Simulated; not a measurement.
All numbers below come from DFT PBE, scalar-relativistic, plane waves, PAW. Settings: cutoff 420 eV, Γ-centred meshes spaced at most about 0.3 Å⁻¹, and about 0.25 Å⁻¹ or finer for metals (2π included), Gaussian smearing. Spin is collinear.

All energies are static (0 K, no zero-point motion).

Compare these two cells of CrB2RuN, each relaxed at this level.

1. (parallel moments up to 0.9 μB)

```cif
data_structure
_symmetry_space_group_name_H-M 'P4/mmm'
_symmetry_Int_Tables_number 123
_cell_length_a 3.6460
_cell_length_b 3.6460
_cell_length_c 3.5260
_cell_angle_alpha 90.000
_cell_angle_beta 90.000
_cell_angle_gamma 90.000
_cell_volume 46.87
loop_
_atom_site_label
_atom_site_type_symbol
_atom_site_symmetry_multiplicity
_atom_site_Wyckoff_symbol
_atom_site_fract_x
_atom_site_fract_y
_atom_site_fract_z
_atom_site_occupancy
Cr1 Cr 1 c 0.50000 0.50000 0.00000 1
B1 B 2 e 0.50000 0.00000 0.50000 1
Ru1 Ru 1 a 0.00000 0.00000 0.00000 1
N1 N 1 d 0.50000 0.50000 0.50000 1
```

2. (parallel moments up to 0.9 μB)

```cif
data_structure
_symmetry_space_group_name_H-M 'P4/mmm'
_symmetry_Int_Tables_number 123
_cell_length_a 3.9032
_cell_length_b 3.9032
_cell_length_c 3.5307
_cell_angle_alpha 90.000
_cell_angle_beta 90.000
_cell_angle_gamma 90.000
_cell_volume 53.79
loop_
_atom_site_label
_atom_site_type_symbol
_atom_site_symmetry_multiplicity
_atom_site_Wyckoff_symbol
_atom_site_fract_x
_atom_site_fract_y
_atom_site_fract_z
_atom_site_occupancy
Cr1 Cr 1 a 0.00000 0.00000 0.00000 1
B1 B 2 f 0.00000 0.50000 0.00000 1
Ru1 Ru 1 d 0.50000 0.50000 0.50000 1
N1 N 1 b 0.00000 0.00000 0.50000 1
```

Problem. Which arrangement of the elements on these sites is preferred, and by what margin?

Solution. Cell 1 is lower, by 0.35 eV/atom. The two share one framework of sites and differ in which element sits where. Cell 1 has space group P4/mmm (No. 123), 9.4 Å³/atom and no gap on its mesh; cell 2 has space group P4/mmm (No. 123), 10.8 Å³/atom and no gap. Counting B, Cr or Ru atoms around N (for each partner element, those within 1.25 times its shortest distance or 1.15 times the sum of covalent radii, where it is the nearest in units of that sum or under 1.3; a plus sign parts groups by distance over the sum of covalent radii), cell 1 and cell 2 both have N 2+4. The denser one is the lower, and pressure would at first widen the difference. Even the lower one lies +0.94 eV/atom against the reference forms of the elements (uncorrected), so neither is stable at this level. In cell 1, Cr has 2 N at 1.76 Å, 8 B at 2.54 Å and 4 Ru at 2.58 Å; B is surrounded by 2 N at 1.82 Å, 4 Cr at 2.54 Å and 4 Ru at 2.54 Å; Ru has 8 B at 2.54 Å and 4 Cr at 2.58 Å; N is surrounded by 2 Cr at 1.76 Å and 4 B at 1.82 Å. In cell 2, Cr has 2 N at 1.77 Å and 4 B at 1.95 Å; B has 2 Cr at 1.95 Å, 4 N at 2.63 Å and 4 Ru at 2.63 Å; Ru is surrounded by 8 B at 2.63 Å and 4 N at 2.76 Å; N is surrounded by 2 Cr at 1.77 Å, 8 B at 2.63 Å and 4 Ru at 2.76 Å. Both come from invented guesses. The lowest form computed isn't among them: it has space group Immm (No. 71), 9.0 Å³/atom and lies 0.72 eV/atom below the best shown.

Another magnetic order may lie lower. Cells relaxed within their symmetry can be saddle points.
